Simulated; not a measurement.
input.yaml

```yaml
crystal:
  lattice:
    - [-1.3978609273, 1.3978609273, 1.3978609273]
    - [1.3978609273, -1.3978609273, 1.3978609273]
    - [1.3978609273, 1.3978609273, -1.3978609273]
  atoms:
    - { symbol: Cu, position: [0.0, 0.0, 0.0] }
hamiltonian:
  xc: lda
  pseudopotentials:
    kind: paw
    paw:
      Cu: "pseudopotentials/Cu.paw"
basis:
  ecutwfc: 420
  fft_grid_basis: typed
kpoints:
  mp_grid: { grid: [18, 18, 18], shift: [0, 0, 0] }
magnetization:
  spin_polarized: false
scf:
  occupations: { method: fermi_dirac, width: 0.1 }
  lower_state_search: "off"
output:
  stress: true
```

Terminal output

```
Warning: the record states the generating functional pbe (its physics header spells it `PBE`), which answers neither for hamiltonian.xc's functional nor for the lda family's — results may be inconsistent (PPs are generated against a specific XC)
Engine: dft, x86_64-unknown-linux-gnu
Pseudopotentials: kind: paw
Pseudopotential: Cu, paw, valence charge 19, recommended cutoff 420 eV (normal) 
Functional definition: SPW92
  exchange = slater_x
  correlation = pw_c
Crystal: 1 atoms, lattice volume = 10.926 Å³
Basis set: ecut = 420 eV, 201 PW (Γ)
Bands: 14, of which v1, the nominal top of the filled ones, is band 10 counted from 1 (9 counted from 0)
Symmetry: 48 space group operations
Space group: Im-3m (ITA 229), of the structure as read, at distance tolerance 2.2e-5 Å
k-points: 195 of 5832
Non-local potential: Cu, projectors of the file, l = 0: 3, l = 1: 2, l = 2: 3, l = 3: 1
PAW form: soft (Blöchl's): semilocal exchange-correlation on the pseudo side does not see the compensation charge
PAW frozen core: Cu, regenerated for the run's functional, and the local potential with it (the file was generated under x = pbe(κ = 0.804, μ = 0.2195149727645171), c = pbe(β = 0.06672455060314922))
PAW one-centre angular grid: Cu, 590 points (default); XC on 64 Gauss nodes
Initial density: superposition of atomic densities (neutral atoms: chi_scale 0, normalization atom), corrected by the library's trained network
Initial wavefunctions: pseudopotential atomic-orbital guess
Functional: x = slater, c = lda
SCF iter   1: F=—  HF=-6555.691381 eV  |F-HF|=—  |Δ(HF+E_count)|=         —  Δρ=2.47e-2  dr2=2.96e-2  ethr=1.77e-3  ⟨swp⟩=5.4  Hψ=13816  notcnv=0
SCF iter   2: F=—  HF=-6555.683692 eV  |F-HF|=—  |Δ(HF+E_count)|=   7.69e-3  Δρ=2.07e-3  dr2=3.57e-4  ethr=1.56e-4  ⟨swp⟩=2.7  Hψ=6006  notcnv=0  defer=36
SCF iter   3: F=—  HF=-6555.683631 eV  |F-HF|=—  |Δ(HF+E_count)|=   6.07e-5  Δρ=1.56e-3  dr2=6.93e-5  ethr=1.88e-6  ⟨swp⟩=2.1  Hψ=3878  notcnv=0  defer=36
SCF iter   4: F=—  HF=-6555.683680 eV  |F-HF|=—  |Δ(HF+E_count)|=   4.86e-5  Δρ=3.82e-5  dr2=1.14e-7  ethr=3.65e-7  ⟨swp⟩=1.0  Hψ=2746  notcnv=0  defer=36
iter 5 did not close the SCF: its close was put off for the readings that it lacked (scf_convergence_deferred on its scf_iter line)
SCF iter   5: F=-6555.683680 eV  HF=-6555.683680 eV  |F-HF|=2.73e-11  |Δ(HF+E_count)|=   5.91e-8  Δρ=3.24e-6  dr2=2.05e-10  ethr=5.99e-10  ⟨swp⟩=2.1  Hψ=4604  notcnv=0  defer=36
SCF iter   6: F=-6555.683680 eV  HF=-6555.683680 eV  |F-HF|=4.09e-11  |Δ(HF+E_count)|=  1.17e-10  Δρ=3.41e-7  dr2=2.21e-12  ethr=1.08e-12  ⟨swp⟩=1.6  Hψ=7915  notcnv=0
SCF 1 converged in 6 iterations: F = -6555.683680 eV  dr2 = 2.21e-12
SCF converged after 6 iterations
Free energy (F): -6555.683680 eV
Harris-Foulkes:  -6555.683680 eV  (|F-HF|=4.09e-11)
Internal energy: -6555.671039 eV  (E = F + TS)
E sigma→0 (E₀):  -6555.677360 eV
Entropy (-TS):   -0.012641 eV (-12.641 meV/atom)
Fermi energy:    18.094570 eV
--- Per-component energies (eV) ---
  E_band       = -335.216864
  E_kinetic    = 301.528194
  E_local      = -3907.883580  (includes V_loc(G=0)·N_el)
  E_nonlocal   = 393.543581
  E_hartree    = 1722.339883
  E_xc         = -89.862917
  E_vxc        = -116.558442  (∫ρ·V_xc dr)
  E_paw        = -1592.451397  (= ΣΔE_a)
  E_vpaw       = -450.526696  (= ΣTr[D̂ρ^β])
  E_aug_tail   = 0.000216  (compensation charges beyond the density's cutoff)
  E_ewald      = -3383.334679
  E_core_change = 0.449660  (= ΣΔE_core)
  E_smearing   = -0.012641  (= −TS)
  E_closure    = -0.000000  (closes the sum)
  Σ components = -6555.683680   (vs F -6555.683680, Δ=0.00e0)
--- Stress (GPa, compression-positive) ---
        0.066612       0.000000      -0.000000
       -0.000000       0.066612       0.000000
       -0.000000      -0.000000       0.066612
  P = ⅓ Tr σ = 0.0666 GPa (0.666 kbar)
```

Cost: the run behind this needed 1.1 s of wall time on 2 threads of AMD EPYC 7R13 (Zen 3). The host was shared with other jobs. The program was a development build.
